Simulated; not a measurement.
## IrRh4: rattling a relaxed structure

The structure comes from a generated guess, relaxed at this level; another structure or a mixture of phases may lie lower.

Method: DFT PBE, scalar-relativistic, plane waves, PAW. Settings: cutoff 420 eV, Γ-centred mesh 18×18×2 on the computed 10-atom cell, Gaussian smearing of 0.10 eV; no spin polarisation.

The cell below (10 atoms, space group P6_3/mmc (No. 194)) is relaxed within its symmetry.

```
Ir Rh
1.0
     2.73063    0.00000    0.00000
    -1.36531    2.36479    0.00000
     0.00000    0.00000   21.97256
Ir Rh
2 8
Direct
  0.66667 0.33333 0.75000
  0.33333 0.66667 0.25000
  0.66667 0.33333 0.95028
  0.66667 0.33333 0.15004
  0.66667 0.33333 0.34996
  0.66667 0.33333 0.54972
  0.33333 0.66667 0.65004
  0.33333 0.66667 0.84996
  0.33333 0.66667 0.04972
  0.33333 0.66667 0.45028
```

For the test it was strained at random (σ = 1.5 % a component), the atoms were moved at random (σ = 0.15 Å), and all was relaxed again on a coarse 12×12×1 mesh (in the run’s order of axes) with 0.20 eV smearing, with no symmetry imposed.

These runs have no spin–orbit coupling, which can matter for Ir.

Problem. Does it come back?

Solution. It returns, within 1 meV/atom of the unmoved cell on that mesh and with the same symmetry when read at 0.1 Å (P2_1/m at 0.01 Å, so small strains and shifts remain). So it is stable against the distortions that fit this cell and that this random move excites. Modes that don't fit the cell aren't tested.

Wall times with 10 atoms in the input, where recorded: PBE single point, 3 s; PBE cell relaxation (2 runs), 29 s to 2.5 min each. They ran on 4 threads of Intel Xeon Platinum 8375C (Ice Lake). Launch command: `dft run input.yaml --threads 4 --pin off --max-ram 8192MiB --backend cpu --events-out ev --progress --plain --runs-dir out`. The times give a sense of scale, and aren't a controlled comparison. The hosts were shared with other jobs. The program was a development build.
